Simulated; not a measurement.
The calculation used DFT PBE, scalar-relativistic, plane waves, PAW. Settings: cutoff 420 eV, Γ-centred meshes spaced at most about 0.3 Å⁻¹, and about 0.25 Å⁻¹ or finer for metals (2π included), Gaussian smearing. No spin polarisation.

All energies are static (0 K, no zero-point motion).

Compare these two cells of HfSi₃, each relaxed at this level.

A.

```yaml
crystal:
  lattice:
    - [-1.89172, 1.89172, 4.41936]
    - [1.89172, -1.89172, 4.41936]
    - [1.89172, 1.89172, -4.41936]
  atoms:
    - { symbol: Hf, position: [0.00000, 0.00000, 0.00000] }
    - { symbol: Si, position: [0.50000, 0.50000, 0.00000] }
    - { symbol: Si, position: [0.25000, 0.75000, 0.50000] }
    - { symbol: Si, position: [0.75000, 0.25000, 0.50000] }
```

B.

```yaml
crystal:
  lattice:
    - [2.81197, 0.00000, 0.00000]
    - [0.00000, 4.72341, 0.00000]
    - [0.00000, 0.00000, 5.32787]
  atoms:
    - { symbol: Hf, position: [0.50000, 0.00000, 0.50000] }
    - { symbol: Si, position: [0.50000, 0.00000, 0.00000] }
    - { symbol: Si, position: [0.50000, 0.50000, 0.23339] }
    - { symbol: Si, position: [0.50000, 0.50000, 0.76661] }
```

Question: Which form is favoured at zero pressure, and by what margin per atom?

Answer: A is lower, by 0.38 eV/atom. A has the TiAl3 (D0_22) type, space group I4/mmm (No. 139), 15.8 Å³/atom and no gap on its mesh; B has space group Pmmm (No. 47), 17.7 Å³/atom and no gap. Counting Si atoms around Hf (those within 1.25 times the shortest such distance or 1.15 times the sum of covalent radii, 1.27 where that leaves under three), A has Hf 12 and B has Hf 6. B holds Si–Si pairs (shortest 2.49 Å); in A the shortest Si–Si distance is 2.68 Å, near bonding range too. The denser one is the lower, and pressure would at first widen the difference. In A, Hf has 4 Si at 2.68 Å and 8 Si at 2.91 Å; Si on a site of symmetry 4/mmm is surrounded by 4 Hf at 2.68 Å and 8 Si at 2.91 Å; around Si on a site of symmetry -4m2 lie 4 Si at 2.68 Å, 4 Hf at 2.91 Å and 4 Si at 2.91 Å. In B, Hf is surrounded by 6 Si at 2.66–2.76 Å and 2 Hf at 2.81 Å; Si on a site of symmetry mmm has 2 Hf at 2.66 Å and 6 Si at 2.67–2.81 Å; Si on a site of symmetry mm2 is surrounded by 1 Si at 2.49 Å, 5 Si at 2.67–2.84 Å and 2 Hf at 2.76 Å. Both come from invented guesses.

These runs have no spin–orbit coupling, which can matter for Hf. Cells relaxed within their symmetry can be saddle points.
